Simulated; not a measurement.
Trial structure of PH2Br, not yet relaxed:

```xyz
4
Lattice="-2.2551 2.4110 3.2937 2.2551 -2.4110 3.2937 2.2551 2.4110 -3.2937" Properties=species:S:1:pos:R:3 pbc="T T T"
H     0.0000    3.1292    0.0000
H     0.0000    1.6928    0.0000
P     2.2551    0.0000    0.0000
Br    0.0000    0.0000    0.0000
```

Computed with DFT PBE+D3(BJ), scalar-relativistic, plane waves, PAW. Settings: cutoff 420 eV, Γ-centred mesh 6×6×6 on the computed 4-atom cell, Gaussian smearing of 0.10 eV; no spin polarisation.

Energies over the elements count from the elements' standard structures at the same level (H₂ as a molecule), with no fitted energy shifts. The references include black phosphorus and crystalline Br.

Question: How far from equilibrium is it?

Answer: The pressure is 6.1 GPa (the mean over three directions, positive in compression), the largest force is 2.35 eV/Å, and the energy is +1.29 eV/atom against the elements. The shortest distance is 1.44 Å.

Question: How much does it gain on relaxing, and where does it end?

Answer: Relaxing gains about 0.72 eV/atom (the start's value is from the coarse mesh, so the gain is rough) in 23 ionic steps and ends at +0.57 eV/atom on the finer mesh. The symmetry stays Immm (No. 71). The volume per atom grows by 37.6 %, from 17.9 to 24.6 Å³. The shortest distance goes from 1.44 Å (H–H) to 0.75 Å (H–H). Conventional cell: a = 4.727 Å, b = 6.354 Å, c = 6.565 Å. H is surrounded by 1 H at 0.75 Å and 1 Br at 2.91 Å; P is surrounded by 2 Br at 2.36 Å; Br is surrounded by 2 P at 2.36 Å and 2 H at 2.91 Å.

The last run used a 12×12×12 mesh for its 4-atom cell and Gaussian smearing of 0.10 eV. With hydrogen, zero-point motion can shift formation energies by some tens of meV/atom. The relaxation can't lower the symmetry of the start. Symmetry constrained the relaxation, so the result can be a saddle point. Another cell of PH2Br relaxed alike, in P4/mmm, lies 129 meV/atom lower, so this cell isn't the stable form at this level.

Wall-clock times with 4 atoms in the input, where recorded: PBE+D3(BJ) single point, 2.2 s; PBE+D3(BJ) cell relaxation (3 runs), 44 to 94 s each. They ran on one thread of Arm Neoverse V2. Launch command: `dft run input.yaml --threads 1 --pin off --max-ram 2560MiB --backend cpu --events-out ev --progress --plain --runs-dir out`. The times give a sense of scale, and aren't a controlled comparison. The hosts were shared, so the times are rough. The program was a development build.
